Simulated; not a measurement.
The system is GePd.

```
Ge Pd
1.0
     3.17167    0.00000    0.00000
     0.00000    3.17167    0.00000
     0.00000    0.00000    3.17167
Ge Pd
1 1
Direct
  0.00000 0.00000 0.00000
  0.50000 0.50000 0.50000
```

The cell was built by a generator and needn't be a form met in nature.

Base run:

```yaml
Program: an electronic-structure code
Functional: RPBE
Potentials_or_basis: built-in PAW
Cutoff: "420 eV (not typed: the program's choice for these potentials)"
k_mesh: 8 × 8 × 8
Occupations: fermi-dirac, width 0.05 eV
Spin: no spin polarisation
```

Its results: band gap on the k mesh none (metal or under the smearing width); pressure 3.4 GPa.

The run is repeated on the same cell with these changes: functional from RPBE to BLYP. What comes out?

Band gap on the k mesh none (metal or under the smearing width); pressure 9.3 GPa.

Caveats: the PAW data sets come from PBE, with cores solved anew for the run's functional, which leaves a small shift of forces and pressure.

Wall-clock times with 2 atoms in the input: RPBE band structure, 1.3 s; BLYP band structure, 1.4 s. They ran on 2 threads of Arm Neoverse V2. Each time covers all that its run computed. The hosts were shared, so the times are rough. The program was a development build.
